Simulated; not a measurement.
## GdMg: Mg on a Gd site + Gd on a Mg site

Computed with a plane-wave PAW code (scalar-relativistic, PAW set soft_2): PBEsol, collinear spin, 420 eV cutoff, k-mesh 4×4×4.

The relaxed host crystal (no gap at this level of theory):

```
Gd Mg
1.0
     3.77924    0.00000    0.00000
     0.00000    3.77924    0.00000
     0.00000    0.00000    3.77924
Gd Mg
1 1
Cartesian
  0.0000 0.0000 0.0000
  1.8896 1.8896 1.8896
```

Supercell of 16 atoms, rows of the matrix [[-2,0,0],[-1,2,0],[-1,0,-2]] times the cell vectors; Mg on a Gd site at (0.000, 0.000, 0.000); Gd on a Mg site at (0.500, -0.500, 0.500) in fractions of the cell above. Atoms are relaxed at the host's cell, from a start shaken by 0.03 Å near the defect.

| charge | moment of the cell (μB) | gap of the cell on the mesh (eV) |
| --- | --- | --- |
| 0 | 60.93 | 0.00 |

At charge 0 the unpaired electrons sit on atoms with moments (μB): 8 Gd of 7.14 to 7.45.

Formation energy of the neutral defect: 0.83 eV; no atoms are exchanged with the outside, so it hangs on no chemical potential.

Relaxed cell at charge 0:

```
GdMg Mg_Gd+Gd_Mg charge 0
1.0
    -7.5585    0.0000    0.0000
    -3.7792    7.5585    0.0000
    -3.7792    0.0000   -7.5585
Mg Gd
8 8
Direct
  0.5092 0.5005 0.4976
  0.2516 0.7425 0.2589
  0.5051 0.7420 0.7391
  0.9992 0.2542 0.2513
  0.2513 0.2621 0.7393
  0.7381 0.7576 0.2576
  0.0094 0.7433 0.7404
  0.7385 0.2607 0.7544
  0.2424 0.9969 0.5066
  0.5019 0.9929 0.9895
  0.9945 0.5039 0.5005
  0.2424 0.5095 0.9939
  0.7471 0.0102 0.5017
  0.0072 0.9983 0.9956
  0.7472 0.5046 0.0072
  0.4971 0.2450 0.2417
```

Caveats: Gd without a U keeps its half-filled shell, but its 4f levels lie too near the Fermi level; open f or d shells may hold a state above the lowest; small supercell, so energies and levels can be off by tenths of an eV; one random start near the defect, so other minima are possible.

Wall times, where recorded: PBEsol cell relaxation (2 atoms), 4 s; PBEsol single point (16 atoms), 23 s; PBEsol relaxation (16 atoms), 5.5 min. They ran on 8 threads of Intel Xeon 6975P-C (Granite Rapids). Launch command: `dft run input.yaml --threads 8 --pin off --max-ram 14336MiB --backend cpu --events-out ev --progress --plain --runs-dir out`. Each time covers all that its run computed. The machines were shared, so the times are rough. The program was a development build.
